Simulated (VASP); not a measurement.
# Na2S in VASP: one cell, several levels of theory

Aim: gap, levels, forces and stress of antifluorite Na2S, under -0.5 % biaxial strain in x and y, free along z at fixed geometry. Runs: PBE, r2SCAN. The results are then set beside those of the unnamed code for the same cell.

Program: VASP 6.6.1. PAW datasets, plane waves. The values are computed, spin-unpolarised, and not measurements.

## 1. Starting point

The cell comes from an earlier relaxation with r2SCAN in another program, then strained, with the atoms relaxed again.

Space group I4/mmm (No. 139), tetragonal; conventional cell a = 4.581 Å, c = 6.527 Å, 22.83 Å³ an atom. S has 8 Na at 2.81 Å; Na has 4 S at 2.81 Å.

As a file:

```xyz
3
Lattice="0.0000 3.2392 3.2636 3.2392 0.0000 3.2636 3.2392 3.2392 0.0000" Properties=species:S:1:pos:R:3 pbc="T T T"
S     0.0000    0.0000    0.0000
Na    1.6196    1.6196    1.6318
Na    4.8587    4.8587    4.8954
```

## 2. Single point with PBE

INCAR

```
ENCUT = 520.000000
SIGMA = 0.020000
EDIFF = 1.00e-07
GGA = PE
PREC = Accurate
IBRION = -1
ISIF = 2
ISMEAR = -1
NBANDS = 17
NELM = 120
NSW = 0
LASPH = .TRUE.
LCHARG = .FALSE.
LWAVE = .FALSE.
LREAL = .FALSE.
```

KPOINTS

```
KPOINTS created by Atomic Simulation Environment
0
Gamma
8 8 8
0 0 0
```

KPOINTS_OPT

```
special points
6
Reciprocal
0.0000000000 0.0000000000 0.0000000000 1
0.5000000000 0.0000000000 0.5000000000 1
0.6250000000 0.2500000000 0.6250000000 1
0.3750000000 0.3750000000 0.7500000000 1
0.5000000000 0.5000000000 0.5000000000 1
0.5000000000 0.2500000000 0.7500000000 1
```

POSCAR

```
S  Na
 1.0000000000000000
     0.0000000000000000    3.2391552886000001    3.2635710319000002
     3.2391552886000001    0.0000000000000000    3.2635710319000002
     3.2391552886000001    3.2391552886000001    0.0000000000000000
 S   Na
   1   2
Cartesian
  0.0000000000000000  0.0000000000000000  0.0000000000000000
  1.6195776443000001  1.6195776443000001  1.6317855159500001
  4.8587329329000006  4.8587329329000006  4.8953565478500014
```

The run uses the recommended PBE PAW datasets (20 valence electrons a neutral cell).

On the command line:

```console
$ mpirun -np 1 vasp_std
```

## 3. r2SCAN

INCAR

```
ENCUT = 520.000000
SIGMA = 0.010000
EDIFF = 1.00e-07
ALGO = Normal
METAGGA = R2SCAN
PREC = Accurate
IBRION = -1
ISIF = 2
ISMEAR = 0
NBANDS = 17
NELM = 120
NSW = 0
LASPH = .TRUE.
LCHARG = .FALSE.
LWAVE = .FALSE.
LREAL = .FALSE.
```

KPOINTS is that of step 2.

KPOINTS_OPT is that of step 2.

POSCAR is that of step 2.

What does the calculation give? Wanted: for each run, gap; pressure; the unnamed code: gap; the unnamed code: pressure.

The runs gave:

```
 level  gap (eV)  pressure (GPa)  unnamed: gap (eV)  unnamed: pressure (GPa)
   PBE      2.55            1.03              2.55                    1.02
r2SCAN      3.13            0.17              3.11                    0.24
```

What this shows: The gap runs from 2.55 eV (PBE) to 3.13 eV (r2SCAN). At this one volume the pressure spans 0.2 GPa (r2SCAN) to 1.0 GPa (PBE): PBE wants the largest cell and r2SCAN the smallest. The two programs agree on the gap within 0.04 eV, far less than the spread between functionals. Datasets and cutoffs are each program's own. VASP's cell holds 20 valence electrons and the unnamed code's 24.

Wall times with 3 atoms in the input: PBE single point, 96 s; r2SCAN single point, 3.2 min. They ran on one MPI rank of Intel Xeon Platinum 8488C. The times give a sense of scale, and aren't a controlled comparison. The hosts were shared, so the times are rough.
